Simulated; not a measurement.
The calculation used an electronic-structure code, DFT PBE, scalar-relativistic, plane waves, PAW. Settings: cutoff 420 eV, Γ-centred meshes spaced at most about 0.3 Å⁻¹, and about 0.25 Å⁻¹ or finer for metals (2π included), Gaussian smearing. No spin polarisation.

These are static total energies at zero pressure.

Two relaxed structures of Lu3Sn2F:

1.

```
CELL_PARAMETERS angstrom
4.53976 0.00000 0.00000
-2.26988 3.93155 0.00000
0.00000 0.00000 8.34091
ATOMIC_POSITIONS crystal
Lu 0.33333 0.66667 0.63607
Lu 0.66667 0.33333 0.36393
Lu 0.00000 0.00000 0.00000
Sn 0.33333 0.66667 0.20030
Sn 0.66667 0.33333 0.79970
F 0.00000 0.00000 0.50000
```

2.

```
CELL_PARAMETERS angstrom
2.76049 -2.36814 0.00000
2.76049 2.36814 0.00000
-1.22026 0.00000 12.12476
ATOMIC_POSITIONS crystal
Lu 0.95916 0.95916 0.82433
Lu 0.04084 0.04084 0.17567
Lu 0.00000 0.00000 0.50000
Sn 0.46313 0.46313 0.66687
Sn 0.53687 0.53687 0.33313
F 0.00000 0.00000 0.00000
```

Question: Which is lower in energy, and by how much?

Answer: Cell 2 is lower, by 106 meV/atom. Cell 1 has space group P-3m1 (No. 164), 24.8 Å³/atom and no gap on its mesh; cell 2 has space group C2/m (No. 12), 26.4 Å³/atom and no gap. Counting Lu or Sn atoms around F (for each partner element, those within 1.25 times its shortest distance or 1.15 times the sum of covalent radii, where it is the nearest in units of that sum or under 1.3), cell 1 has F 6 and cell 2 has F 2. The lower one is the more open, so pressure narrows the difference. In cell 1, around Lu on a site of symmetry 3m lie 3 F at 2.86 Å, 3 Sn at 2.96 Å, 3 Lu at 3.47 Å, 1 Sn at 3.63 Å and 3 Lu at 4.01 Å; around Sn lie 6 Lu at 2.96–3.11 Å, 3 F at 3.62 Å and 1 Lu at 3.63 Å; F is surrounded by 6 Lu at 2.86 Å and 6 Sn at 3.62 Å; 1 more site not described. In cell 2, Lu on a site of symmetry m has 1 F at 2.13 Å, 3 Sn at 3.05–3.18 Å, 1 Sn at 3.53 Å, 4 Lu at 3.64 Å and 1 Lu at 3.98 Å; Sn is surrounded by 6 Lu at 3.05–3.18 Å, 1 Lu at 3.53 Å, 4 Sn at 3.64 Å and 1 Lu at 3.76 Å; F is surrounded by 2 Lu at 2.13 Å; 1 more site not described. Both come from invented guesses.

Cells relaxed within their symmetry can be saddle points.
